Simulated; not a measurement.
Run, ScCu

Input file of the program:

```yaml
crystal:
  lattice:
    - [0.0, 2.398772, 2.398772]
    - [2.398772, 0.0, 2.398772]
    - [2.398772, 2.398772, 0.0]
  atoms:
    - { symbol: Sc, position: [0.5, 0.5, 0.5] }
    - { symbol: Cu, position: [0.0, 0.0, 0.0] }
  symmetry: { tolerance: 0.0003 }
kpoints:
  mp_grid: { grid: [12, 12, 12], shift: [0, 0, 0] }
  band_path:
    path:
      - [0.0, 0.0, 0.0]
      - [0.5, 0.0, 0.5]
      - [0.625, 0.25, 0.625]
      - [0.375, 0.375, 0.75]
      - [0.0, 0.0, 0.0]
      - [0.5, 0.5, 0.5]
      - [0.5, 0.25, 0.75]
      - [0.5, 0.0, 0.5]
    npoints: 8
magnetization:
  spin_polarized: false
scf:
  occupations: { method: fermi_dirac }
  lower_state_search: "off"
  max_iter: 200
hamiltonian:
  pseudopotentials: { kind: paw }
  xc: pbe
basis:
  ecutwfc: 420
  fft_grid_basis: typed
output:
  forces: true
  stress: true
  eigenvalues: true
  bader: true
  populations: true
  elf: true
  write_potential: true
  volumetric_format: npy
  dos:
    e_range: [-12, 8]
    de: 0.05
    projected: { site_lists: { Cu: [Cu], Sc: [Sc] } }
checkpoint:
  read: saved_state
```

The saved state is an earlier solution for the same cell, perhaps on another mesh. 

Parts of the output:

```
Pseudopotentials: kind: paw
Pseudopotential: Sc, paw, valence charge 11, recommended cutoff 420 eV (normal), Sc.paw
Pseudopotential: Cu, paw, valence charge 19, recommended cutoff 420 eV (normal), Cu.paw
Functional definition: PBE
  exchange = pbe_x(kappa = kappa, mu = beta*pi^2/3)
  correlation = pbe_c(beta = beta)
Crystal: 2 atoms, lattice volume = 27.606 Å³
Basis set: ecut = 420 eV, 537 PW (Γ), exchange–correlation on 48×48×48 points (8 copies of the dense FFT grid, shifted against one another)
Bands: 19, of which v1, the nominal top of the filled ones, is band 15 counted from 1 (14 counted from 0)
Symmetry: 48 space group operations
Space group: Fm-3m (ITA 225), of the structure as read, at distance tolerance 9.1e-4 Å
k-points: 72 of 1728
Initial density: read from a saved state, or passed on in memory by an earlier SCF of this step, an earlier step, the calling program or the single point that the run made first
Functional: x = pbe(κ = 0.804, μ = 0.2195), c = pbe(β = 0.0667)
SCF iter   1: F=—  Δρ=1.91e-3  dr2=6.32e-4
SCF iter   2: F=—  Δρ=6.46e-4  dr2=9.44e-5
SCF iter   3: F=—  Δρ=4.59e-4  dr2=4.43e-5
SCF iter   4: F=—  Δρ=9.46e-5  dr2=1.89e-6
SCF iter   5: F=—  Δρ=1.61e-5  dr2=8.38e-8
SCF iter   6: F=-8759.6139 eV  Δρ=6.24e-6  dr2=6.94e-9
Free energy (F): -8759.6139 eV
Harris-Foulkes:  -8759.6139 eV  (|F-HF|=1.44e-9)
Internal energy: -8759.5608 eV  (E = F + TS)
E sigma→0 (E₀):  -8759.5873 eV
Entropy (-TS):   -0.0531 eV (-26.547 meV/atom)
Fermi energy:    16.4611 eV
--- Per-component energies (eV) ---
  E_band       = -483.3046
  E_kinetic    = 573.1342
  E_local      = -5262.3550  (includes V_loc(G=0)·N_el)
  E_nonlocal   = 468.1834
  E_hartree    = 2274.3082
  E_xc         = -198.6092
  E_vxc        = -251.1232  (∫ρ·V_xc dr)
  E_paw        = -2614.1566  (= ΣΔE_a)
  E_vpaw       = -559.7613  (= ΣTr[D̂ρ^β])
  E_aug_tail   = 0.0003  (compensation charges beyond the density's cutoff)
  E_ewald      = -4000.0661
  E_smearing   = -0.0531  (= −TS)
--- Forces (eV/Å), atoms counted from 1 ---
  atom   1  Sc     0.0000     0.0000     0.0000
  atom   2  Cu     0.0000     0.0000     0.0000
--- Stress (GPa, compression-positive) ---
       50.1343       0.0000       0.0000
        0.0000      50.1343       0.0000
        0.0000       0.0000      50.1343
  P = ⅓ Tr σ = 50.1343 GPa (501.343 kbar)
--- Löwdin populations: 2 sites ---
  site symbol       q [e]
     0     Sc     11.0625
     1     Cu     18.6400
  spilling = 0.0099 (of n_electrons = 30.0000)
--- Bader charges: 2 sites ---
  site symbol  charge [e]  shift [e]
     0     Sc      1.2921     0.0015
     1     Cu     -1.2921     0.0015
```

Total energies depend on the potentials used, so only differences within one code and one set of settings carry meaning.

Origin: a known structure type with other elements, at an estimated volume, so it need not be a known compound. Caveats: atoms or cell far from equilibrium.

Cost: the run behind this (2 atoms in its input) needed 16 s of wall time on one thread (processor not recorded). The program was a development build.
